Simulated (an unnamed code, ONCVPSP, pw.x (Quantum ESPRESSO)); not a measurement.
Equation-of-state test of one ONCV potential (manganese (Mn))

```json
{"Element": "manganese", "Generator": "ONCVPSP 4.0.1.1 (patched build)", "Type": "optimised norm-conserving Vanderbilt (ONCV)", "Functional": "PBEsol", "Relativity": "scalar-relativistic", "Frozen core": "[Ne]", "Valence charge": "15", "Reference configuration": "3s2 3p6 3d5 4s2", "Partial waves": "3s+4s: rc 1.45 bohr, ncon 4, nbas 7, qcut 8 1/bohr, 2 projectors; 3p: rc 1.35 bohr, ncon 4, nbas 8, qcut 11.6 1/bohr, 2 projectors, debl 0.4 Ha; 3d: rc 1.65 bohr, ncon 3, nbas 7, qcut 8.3 1/bohr, 1 projector", "Local potential": "polynomial inside 1.00 bohr (lpopt 1, dvloc0 6 Ha)", "Core correction": "Teter function, fcfact 3.5, rcfact 1.2"}
```

In the p channel the program set the typed energies aside and used -2.002, 0.250 Ha.

Crystal test: diamond Mn in pw.x 7.5, no spin, 9³ k-points, Fermi–Dirac smearing 0.01 Ry, cutoffs 90/360 Ry. The reference is all-electron LAPW (unnamed code) with the same functional, mesh and smearing; V0 and B0 come from Birch–Murnaghan fits to the pressures at five volumes. Errors are pseudo minus all-electron; Δ is the rms difference of the E(V) curves that follow from these fits, minima aligned, over ±6 % about the mean V0. Mesh and smearing are coarse, so the numbers serve the comparison and aren't converged zero-temperature values; the lattice is a test structure that the element need not adopt. Spin polarisation and strong correlation are left out, which matters for this element.

| V (Å³/atom) | P all-electron (GPa) | P pseudo (GPa) |
| --- | --- | --- |
| 13.762 | 10.13 | 11.30 |
| 14.124 | 5.18 | 6.25 |
| 14.486 | 0.82 | 1.80 |
| 14.848 | -3.01 | -2.12 |
| 15.210 | -6.38 | -5.57 |

All-electron: a0 = 4.884 Å (V0 = 14.56 Å³/atom), B0 = 159.8 GPa.

Pseudopotential: mean pressure error (GPa): +0.98; a0 (Å): 4.893; a0 error (%): +0.20; B0 error (%): -0.2; Δ (meV/atom): 3.0.

Q: At the middle volume, how do free energy and pressure move when the wave cutoff is lowered (ecutrho kept at four times it)?

A:

```
cutoff (Ry)  shift of F (meV/atom)  shift of P (GPa)
         40               +13196.3           -584.47
         54                +1102.7            -81.92
         72                  +42.7             -3.51
```

The run at the middle volume (35 k-points, 8 iterations) took about 51 s on one core of a shared host (Neoverse-N1, 64 threads, 124 GiB, load 63).
